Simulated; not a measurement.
## Computed properties of CdBr₂ (CdCl2 type)

All numbers come from an electronic-structure code. Calculated for a static, non-magnetic cell.

The cell is CdBr₂ (CdCl2 type); cell and atoms were relaxed with r2SCAN+rVV10. The symmetry is R-3m (No. 166, trigonal); a = 3.982 Å, c = 18.851 Å in the conventional setting, 28.76 Å³ an atom. Cd has 6 Br at 2.78 Å; Br has 3 Cd at 2.78 Å.

```cif
data_structure
_symmetry_space_group_name_H-M 'R-3m:H'
_symmetry_Int_Tables_number 166
_cell_length_a 3.9815
_cell_length_b 3.9815
_cell_length_c 18.8511
_cell_angle_alpha 90.000
_cell_angle_beta 90.000
_cell_angle_gamma 120.000
_cell_volume 258.80
loop_
_atom_site_label
_atom_site_type_symbol
_atom_site_symmetry_multiplicity
_atom_site_Wyckoff_symbol
_atom_site_fract_x
_atom_site_fract_y
_atom_site_fract_z
_atom_site_occupancy
Cd1 Cd 3 a 0.00000 0.00000 0.00000 1
Br1 Br 6 c 0.33333 0.66667 0.91694 1
```

Relaxed lattice by functional, symmetry kept:
```
  functional  k mesh  a (Å)   c (Å)  volume (Å³/atom)
  PBE-D3(BJ)   8×8×8  4.000  18.901             29.10
r2SCAN+rVV10   6×6×6  3.982  18.851             28.76
      PBE-D4   6×6×6  4.000  18.901             29.10
```

On this one geometry the levels give:
```json
{"level": "LDA", "k mesh": "8×8×8", "gap (eV)": "2.49", "kind": "indirect", "edges": "Γ–S₀ (0.51) → Γ", "least direct gap (eV)": "2.67", "rough cost": "13 core-seconds"}
{"level": "PBE", "k mesh": "8×8×8", "gap (eV)": "2.81", "kind": "indirect", "edges": "Γ–S₀ (0.50) → Γ", "least direct gap (eV)": "2.99", "rough cost": "16 core-seconds"}
{"level": "PBE+SOC", "k mesh": "8×8×8", "gap (eV)": "2.71", "kind": "indirect", "edges": "T → Γ", "least direct gap (eV)": "2.84", "rough cost": "90 core-seconds"}
{"level": "r2SCAN", "k mesh": "8×8×8", "gap (eV)": "3.44", "kind": "indirect", "edges": "Γ–S₀ (0.51) → Γ", "least direct gap (eV)": "3.63", "rough cost": "29 core-seconds"}
{"level": "HSE06", "k mesh": "6×6×6", "gap (eV)": "4.01", "kind": "indirect", "edges": "Γ–S₀ (0.51) → Γ", "least direct gap (eV)": "4.20", "rough cost": "17 core-minutes"}
{"level": "DDH-PBE0", "k mesh": "6×6×6", "gap (eV)": "4.63", "kind": "indirect", "edges": "Γ–S₀ (0.51) → Γ", "least direct gap (eV)": "4.82", "rough cost": "20 core-minutes"}
{"level": "PBE0", "k mesh": "6×6×6", "gap (eV)": "4.70", "kind": "indirect", "edges": "Γ–S₀ (0.51) → Γ", "least direct gap (eV)": "4.89", "rough cost": "17 core-minutes"}
{"level": "G0W0@PBE (257 empty bands, 120 eV, 4×4×4)", "k mesh": "4×4×4", "gap (eV)": "4.36", "kind": "–", "edges": "T → Γ (mesh)", "least direct gap (eV)": "–", "rough cost": "8 core-minutes"}
```
PBE: smearing of 0.02 eV; the others have fixed occupations.
Wave cutoffs: 420 eV, 500 eV (r2SCAN).
Points off the special ones are mesh points or PBE's searched band edges, reused at the other levels.
The G0W0 gap is PBE's gap over the path plus the quasiparticle shift read on the mesh. G0W0 here is at a finite number of bands, screening cutoff and k mesh, not at the basis limit.
Costs come from shared machines and give only the order; PBE's includes the band path. The runs had 2 threads of Intel(R) Xeon(R) Processor @ 2.50GHz (Skylake/Cascade Lake) (shared host).

With HSE06 the valence top lies at Γ–S₀ (0.51 of the way from Γ) and the conduction bottom at Γ, 4.01 eV higher; the smallest vertical gap, at Γ, is 4.20 eV. Spin-orbit coupling changes the PBE gap by -0.10 eV, to 2.71 eV.

r2SCAN covers 53 % of the step from PBE to HSE06, while HSE06 needs about 30 times r2SCAN's cost (on a coarser mesh). Spin-orbit coupling moves the least or the direct gap by up to 0.15 eV, so it has to be included where a tenth of an eV counts. All these functionals give a gap of the same kind, indirect.

Only the levels marked +SOC include spin-orbit coupling.

With a shallow d shell on the cation, G0W0 converges slowly in bands and cutoff, so these values are in doubt.
